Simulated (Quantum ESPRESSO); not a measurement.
## PtS in Quantum ESPRESSO: the effect of dispersion

PtS:

```
Pt S
1.0
     0.00000    2.89541    2.89541
     2.89541    0.00000    2.89541
     2.89541    2.89541    0.00000
Pt S
1 1
Direct
  0.00000 0.00000 0.00000
  0.25000 0.25000 0.25000
```

The cell comes from a database or a generator and needn't be the stable form of this composition.

Alike in all runs:

| Property | Result |
| --- | --- |
| Program | Quantum ESPRESSO 7.5 |
| Task | phonons |
| Potentials or basis | JTH 2.0 PBE |
| Cutoff | 707 eV |
| Density cutoff | 4245 eV |
| k mesh | 6 × 6 × 6, shifted |
| Occupations | fermi-dirac, width 0.05 eV |
| Spin | no spin polarisation |

Each run relaxes the cell or the atoms first.

```tsv
dispersion	functional	relaxed volume (Å³/atom)	highest phonon frequency (cm⁻¹)
none	PBE	19.88	245
D2	PBE	?	?
D3(BJ) two-body	PBE	19.35	260
rVV10	rPW86PBE	20.50	228
rev-vdW-DF2	rev-vdW-DF2	19.66	255
```

**Question.** What does the run with dispersion D2 give?

**Answer.** Relaxed volume 18.75 Å³/atom; highest phonon frequency 282 cm⁻¹.

Caveats: the mesh is thin for the phonons of a metal; the volume moved by over 15 % at a fixed basis, so the end points are rough; pairwise dispersion overbinds metals, which lowers pressure and volume (some runs); the potentials were made for another functional, which shifts forces and pressure (some runs).

Run times: 5 timed runs behind this took 6.2 to 10 min of wall time each (median 6.5 min), on one thread of Arm Neoverse V2. Of these: PBE phonon run, 6.4 min; PBE+D2 phonon run, 6.5 min; rev-vdW-DF2 phonon run, 10 min. Each time covers all that its run computed. The hosts were shared with other jobs.
